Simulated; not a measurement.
A run of the program is set up as follows.

input.yaml

```yaml
crystal:
  lattice:
    - [3.17167, 0.0, 0.0]
    - [0.0, 3.17167, 0.0]
    - [0.0, 0.0, 3.17167]
  atoms:
    - { symbol: Ge, position: [0.0, 0.0, 0.0] }
    - { symbol: Pd, position: [0.5, 0.5, 0.5] }
kpoints:
  mp_grid: { grid: [8, 8, 8] }
scf:
  occupations: { method: fermi_dirac, width: 0.05 }
hamiltonian:
  xc: pbe
  pseudopotentials: { kind: all_electron, lapw: { basis_error: 0.002 } }
output: {}
phonons:
  method: fd
  supercell: [1, 1, 1]
```

Potentials or basis: all-electron LAPW, scalar-relativistic.

Command:

```console
$ dft run input.yaml --threads 1 --pin off --max-ram 3072MiB --backend cpu --events-out ev --progress --plain --runs-dir out
```

**Question.** What does it give for the highest phonon frequency at Γ?

**Answer.** 107 cm⁻¹.

**Question.** Estimate the band gap on the k mesh.

**Answer.** None (metal or under the smearing width).

Phonon frequencies in cm⁻¹ (negative: imaginary):
| q point | frequencies |
| --- | --- |
| (0.000, 0.000, 0.000) | 0 0 0 107 107 107 |

Caveat: a metal's response needs a denser mesh.

Timing: the PBE phonon run behind this needed 65 s of wall time on one thread of Arm Neoverse V2, with a peak memory of 0.36 GiB. The host was shared, so the time is rough. The program was a development build.
